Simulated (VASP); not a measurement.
# AlFe in VASP: work function with PBE

Aim: the work function of AlFe with PBE.

Everything below comes from runs of VASP 6.6.1. Logs are shortened: lines on timing, memory, paths and dates and some standing lists are left out, and cuts for length are marked.

## (1) The slab as given

The cell holds a slab with vacuum, 8 atoms: a = 2.840 Å, b = 4.016 Å, c = 20.024 Å, α = 90.00°, β = 90.00°, γ = 90.00°.

The cell was built by a generator and needn't be a form met in nature.

## (2) Work function, PBE

INCAR reads:

```
SYSTEM = AlFe
PREC     = Accurate       ! precision mode
ENCUT    = 520            ! plane-wave cutoff, eV
EDIFF    = 1E-7           ! SCF threshold, eV
ISMEAR   = 1              ! smearing method
SIGMA    = 0.1            ! smearing width, eV
LREAL    = .False.        ! projectors in reciprocal space
LASPH    = .True.         ! aspherical terms in the spheres
NELM     = 120            ! most SCF steps
ALGO     = Normal         ! electronic algorithm
ISIF     = 2              ! what is computed and relaxed
LWAVE    = .False.        ! write WAVECAR
LCHARG   = .True.         ! write CHGCAR
LDIPOL   = .True.       
IDIPOL   = 3            
DIPOL    = 0.5 0.5 0.500
GGA      = PE             ! functional
LVHAR    = .True.       
LVACPOTAV= .True.       
KPAR     = 2
```

KPOINTS reads:

```
Automatic mesh
0
Gamma
  14 10 1
  0 0 0
```

POSCAR reads:

```
AlFe                                    
1.0
    2.8400000000      0.0000000000      0.0000000000
    0.0000000000      4.0163665000      0.0000000000
    0.0000000000      0.0000000000     20.0245000000
  Fe              Al            
     4     4
Direct
     0.0000000000000000    0.0000000000000000    0.3508940839905850
     0.0000000000000000    0.5000000000000000    0.4476100787399449
     0.0000000000000000    0.0000000000000000    0.5523949112600488
     0.0000000000000000    0.5000000000000000    0.6491059160094151
     0.5000000000000000    0.5000000000000000    0.3434232976510974
     0.5000000000000000    0.0000000000000000    0.4514259500774355
     0.5000000000000000    0.5000000000000000    0.5485790399225581
     0.5000000000000000    0.0000000000000000    0.6565767023489025
```

Potentials or basis: VASP PAW PBE potentials, release 64 (Fe, Al).

Command:

```bash
$ cat potpaw_PBE.64/Fe/POTCAR potpaw_PBE.64/Al/POTCAR > POTCAR
$ mpirun -np 2 vasp_std > vasp.out
```

OUTCAR:

```text
SYSTEM = AlFe
   PREC = Accurate
   ENCUT = 520
   EDIFF = 1E-7
   ISMEAR = 1
   LREAL = .False.
   LASPH = .True.
   NELM = 120
   ISIF = 2
   GGA = PE

 ion  position               nearest neighbor table
   1  0.000  0.000  0.351-   6 2.46   6 2.46   5 2.46   5 2.46   5 2.46   5 2.46   2 2.79   2 2.79

   2  0.000  0.500  0.448-   6 2.46   6 2.46   6 2.46   6 2.46   7 2.47   7 2.47   5 2.52   5 2.52
                             1 2.79   1 2.79   3 2.90   3 2.90
   3  0.000  0.000  0.552-   7 2.46   7 2.46   7 2.46   7 2.46   6 2.47   6 2.47   8 2.52   8 2.52
                             4 2.79   4 2.79   2 2.90   2 2.90
   4  0.000  0.500  0.649-   7 2.46   7 2.46   8 2.46   8 2.46   8 2.46   8 2.46   3 2.79   3 2.79

   5  0.500  0.500  0.343-   1 2.46   1 2.46   1 2.46   1 2.46   2 2.52   2 2.52   6 2.95   6 2.95

   6  0.500  0.000  0.451-   2 2.46   2 2.46   2 2.46   2 2.46   1 2.46   1 2.46   3 2.47   3 2.47
                             7 2.80   7 2.80   5 2.95   5 2.95
   7  0.500  0.500  0.549-   3 2.46   3 2.46   3 2.46   3 2.46   4 2.46   4 2.46   2 2.47   2 2.47
                             6 2.80   6 2.80   8 2.95   8 2.95
   8  0.500  0.000  0.657-   4 2.46   4 2.46   4 2.46   4 2.46   3 2.52   3 2.52   7 2.95   7 2.95

  LATTYP: Found a simple orthorhombic cell.
 ALAT       =     2.8400000000
 B/A-ratio  =     1.4142135563
 C/A-ratio  =     7.0508802817

  Lattice vectors:

 A1 = (   2.8400000000,   0.0000000000,   0.0000000000)
 A2 = (   0.0000000000,   4.0163665000,   0.0000000000)
 A3 = (   0.0000000000,   0.0000000000,  20.0245000000)

Analysis of symmetry for initial positions (statically):
=====================================================================
 Subroutine PRICEL returns:
 Original cell was already a primitive cell.

 Routine SETGRP: Setting up the symmetry group for a
 simple orthorhombic supercell.

 Subroutine GETGRP returns: Found  8 space group operations
 (whereof  4 operations were pure point group operations)
 out of a pool of  8 trial point group operations.

The static configuration has the point symmetry C_2v.
 The point group associated with its full space group is D_2h.

Analysis of symmetry for dynamics (positions and initial velocities):
=====================================================================
 Subroutine PRICEL returns:
 Original cell was already a primitive cell.

 Routine SETGRP: Setting up the symmetry group for a
 simple orthorhombic supercell.

 Subroutine GETGRP returns: Found  8 space group operations
 (whereof  4 operations were pure point group operations)
 out of a pool of  8 trial point group operations.

The dynamic configuration has the point symmetry C_2v.
 The point group associated with its full space group is D_2h.

 Subroutine INISYM returns: Found  8 space group operations
 (whereof  4 operations are pure point group operations),
 and found     1 'primitive' translations

----------------------------------------------------------------------------------------

                                     Primitive cell

  volume of cell :     228.4091

  direct lattice vectors                    reciprocal lattice vectors
     2.840000000  0.000000000  0.000000000     0.352112676  0.000000000  0.000000000
     0.000000000  4.016366500  0.000000000     0.000000000  0.248981262  0.000000000
     0.000000000  0.000000000 20.024500000     0.000000000  0.000000000  0.049938825

  length of vectors
     2.840000000  4.016366500 20.024500000     0.352112676  0.248981262  0.049938825

  position of ions in fractional coordinates (direct lattice)
     0.000000000  0.000000000  0.350894084
     0.000000000  0.500000000  0.447610079
     0.000000000  0.000000000  0.552394911
     0.000000000  0.500000000  0.649105916
     0.500000000  0.500000000  0.343423298
     0.500000000  0.000000000  0.451425950
     0.500000000  0.500000000  0.548579040
     0.500000000  0.000000000  0.656576702

  ion indices of the primitive-cell ions
   primitive index   ion index
                 1           1
                 2           2
                 3           3
                 4           4
                 5           5
                 6           6
                 7           7
                 8           8

----------------------------------------------------------------------------------------

 KPOINTS: Automatic mesh

Automatic generation of k-mesh.
 Grid dimensions read from file:
 generate k-points for:   14   10    1

 Generating k-lattice:

  Cartesian coordinates                     Fractional coordinates (reciprocal lattice)
     0.025150905  0.000000000  0.000000000     0.071428571  0.000000000  0.000000000
     0.000000000  0.024898126  0.000000000     0.000000000  0.100000000  0.000000000
     0.000000000  0.000000000  0.049938825     0.000000000  0.000000000  1.000000000

  Length of vectors
     0.025150905  0.024898126  0.049938825

  Shift w.r.t. Gamma in fractional coordinates (k-lattice)
     0.000000000  0.000000000  0.000000000

 Subroutine IBZKPT returns following result:
 ===========================================

 Found     48 irreducible k-points:

 Following reciprocal coordinates:
            Coordinates               Weight
  0.000000  0.000000  0.000000      1.000000
  0.071429  0.000000  0.000000      2.000000
  0.142857  0.000000  0.000000      2.000000
  0.214286  0.000000  0.000000      2.000000
  0.285714  0.000000  0.000000      2.000000
  0.357143  0.000000  0.000000      2.000000
[... 16 lines left out ...]
  0.428571  0.200000  0.000000      4.000000
  0.500000  0.200000  0.000000      2.000000
 [... further k-points ...]
   k-points           NKPTS =     48   k-points in BZ     NKDIM =     48   number of bands    NBANDS=     27
   number of dos      NEDOS =    301   number of ions     NIONS =      8
   total plane-waves  NPLWV = 108000
   dimension x,y,z NGX =    24 NGY =   30 NGZ =  150
   dimension x,y,z NGXF=    48 NGYF=   60 NGZF=  300
   ions per type =               4   4
   NGX,Y,Z   is equivalent  to a cutoff of  14.05, 12.42, 12.45 a.u.
   NGXF,Y,Z  is equivalent  to a cutoff of  28.10, 24.84, 24.91 a.u.
 SYSTEM =  AlFe
   PREC   = accura    normal or accurate (medium, high low for compatibility)
   ISTART =      0    job   : 0-new  1-cont  2-samecut
   ICHARG =      2    charge: 1-file 2-atom 10-const
   ISPIN  =      1    spin polarized calculation?
   LNONCOLLINEAR =      F non collinear calculations
   LSORBIT =      F    spin-orbit coupling
   LASPH  =      T    aspherical Exc in radial PAW
   ENCUT  =  520.0 eV  38.22 Ry    6.18 a.u.   5.28  7.47 37.23*2*pi/ulx,y,z
   NELM   =    120;   NELMIN=  2; NELMDL= -5     # of ELM steps
   EDIFF  = 0.1E-06   stopping-criterion for ELM
   LREAL  =      F    real-space projection
   EDIFFG = 0.1E-05   stopping-criterion for IOM
   NSW    =      0    number of steps for IOM
   IBRION =     -1    ionic relax: 0-MD 1-quasi-New 2-CG
   NFREE  =      0    steps in history (QN), initial steepest desc. (CG)
   ISIF   =      2    stress and relaxation
   ISYM   =      2    0-nonsym 1-usesym 2-fastsym
   POTIM  = 0.5000    time-step for ionic-motion
   TEBEG  =    0.0;   TEEND  =   0.0 temperature during run
   PSTRESS=    0.0 pullay stress
   NELECT =      44.0000    total number of electrons
   NUPDOWN=      -1.0000    fix difference up-down
   EMIN   =  10.00;   EMAX   =-10.00  energy-range for DOS
   EFERMI =   0.00;   METHOD = LEGACY
   ISMEAR =     1;   SIGMA  =   0.10  broadening in eV -4-tet -1-fermi 0-gaus
   EFERMI_NEDOS =   21; number of points for ismear=-14 and -15
   IALGO  =     38    algorithm
   IMIX   =      4    mixing-type and parameters
     AMIX     =   0.40;   BMIX     =  1.00
     AMIX_MAG =   1.60;   BMIX_MAG =  1.00
  volume/ion in A,a.u.               =      28.55       192.67
  Fermi-wavevector in a.u.,A,eV,Ry     =   0.945485  1.786707 12.162816  0.893942
  Thomas-Fermi vector in A             =   2.073391
   LORBIT       =      0    0 simple, 1 ext, 2 COOP (PROOUT), +10 PAW based schemes
   GGA     = PE    functional components
   LHFCALC =     F    Hartree Fock is set to
   AEXX    =    0.0000 exact exchange contribution
   IVDW    =     0    specifies the selected vdW correction
   LEPSILON=     F    determine dielectric tensor
   LRPA    =     F    only Hartree local field effects (RPA)
 non-spin polarized calculation
 Methfessel and Paxton  Order N= 1 SIGMA  =   0.10
  energy-cutoff  :      520.00
  volume of cell :      228.41
 maximum number of plane-waves:      6173
 NGX is ok and might be reduce to    24
   NGX = 11   NGY = 15   NGZ = 75

 number of electron      44.0000008 magnetization

 dipolmoment           0.000000      0.000000     -0.000680 electrons x Angstroem

 Free energy of the ion-electron system (eV)
  ---------------------------------------------------
  ext. energy  EPLUGINS =         0.00000000
  ---------------------------------------------------
  free energy    TOTEN  =       -47.10501314 eV

  energy without entropy =      -47.09997968  energy(sigma->0) =      -47.10333532

 E-fermi :   0.6536     XC(G=0):  -6.0222

 val. band max:        0.6514057689   @ k =   0.1429   0.5000   0.0000
 cond. band min:       0.6568213523   @ k =   0.1429   0.4000   0.0000
 fundamental gap:      0.0054155834
 Fermi energy:         0.6535858768

 k-point     1 :       0.0000    0.0000    0.0000
  band No.  band energies     occupation
      1      -9.3044      2.00000
      2      -7.9292      2.00000
      3      -6.1789      2.00000
      4      -4.5107      2.00000
      5      -2.1125      2.00000
      6      -1.8845      2.00000
[... 19 lines left out ...]
     26       0.7858     -0.06835
     27       2.2220     -0.00000
[... 661 lines left out ...]
 k-point    24 :       0.5000    0.2000    0.0000
  band No.  band energies     occupation
      1      -4.9989      2.00000
      2      -4.4879      2.00000
      3      -4.1678      2.00000
      4      -3.3663      2.00000
      5      -3.2744      2.00000
      6      -2.8733      2.00000
[... 19 lines left out ...]
     26       2.0008     -0.00000
     27       2.1610     -0.00000

 [... further k-points ...]

------------------------ aborting loop because EDIFF is reached ----------------------------------------

  FORCE on cell =-STRESS in cart. coord.  units (eV):
  Direction    XX          YY          ZZ          XY          YZ          ZX
  --------------------------------------------------------------------------------------
  -------------------------------------------------------------------------------------
  Total       -2.4244849     -0.7019536     -0.0122506      0.0000000      0.0000000      0.0000000
  in kB      -17.0065694     -4.9238591     -0.0859321      0.0000000      0.0000000      0.0000000
  external PRESSURE =      -7.3387868 kB  Pullay stress =       0.0000000 kB

 VOLUME and BASIS-vectors are now :
 -----------------------------------------------------------------------------
  energy-cutoff  :      520.00
  volume of cell :      228.41
      direct lattice vectors                 reciprocal lattice vectors
     2.840000000  0.000000000  0.000000000     0.352112676  0.000000000  0.000000000
     0.000000000  4.016366500  0.000000000     0.000000000  0.248981262  0.000000000
     0.000000000  0.000000000 20.024500000     0.000000000  0.000000000  0.049938825

 POSITION                                       TOTAL-FORCE (eV/Angst)
 -----------------------------------------------------------------------------------
      0.00000      0.00000      7.02648         0.000000      0.000000      0.000004
      0.00000      2.00818      8.96317         0.000000      0.000000      0.002392
      0.00000      0.00000     11.06143         0.000000      0.000000     -0.002392
      0.00000      2.00818     12.99802         0.000000      0.000000     -0.000004
      1.42000      2.00818      6.87688         0.000000      0.000000      0.000042
      1.42000      0.00000      9.03958         0.000000      0.000000     -0.000692
      1.42000      2.00818     10.98502         0.000000      0.000000      0.000692
      1.42000      0.00000     13.14762         0.000000      0.000000     -0.000042
 -----------------------------------------------------------------------------------
    total drift:                               -0.000000     -0.000000     -0.058206

  FREE ENERGIE OF THE ION-ELECTRON SYSTEM (eV)
  ---------------------------------------------------
  free  energy   TOTEN  =       -47.1050131362 eV

  energy  without entropy=      -47.0999796818  energy(sigma->0) =      -47.10333532

 vacuum level on the upper side and lower side of the slab         5.349         5.360
```

Wall time 3.2 min (2 MPI ranks of AMD EPYC 9R45 (Zen 5), shared host); peak memory 0.44 GiB.

What came out:

```
Free energy                     : -47.1050 eV
Band gap on the k mesh          : none (metal or under the smearing width)
Work function of the upper face : 4.70 eV
Work function of the lower face : 4.71 eV
```

Forces in eV/Å, atoms in the order of the input:
```
Fe   0.000  0.000  0.000
Fe   0.000  0.000  0.002
Fe   0.000  0.000 -0.002
Fe   0.000  0.000  0.000
Al   0.000  0.000  0.000
Al   0.000  0.000 -0.001
Al   0.000  0.000  0.001
Al   0.000  0.000  0.000
```

Spin polarisation is off, so any magnetic state and its effect on volume and gap are missing.
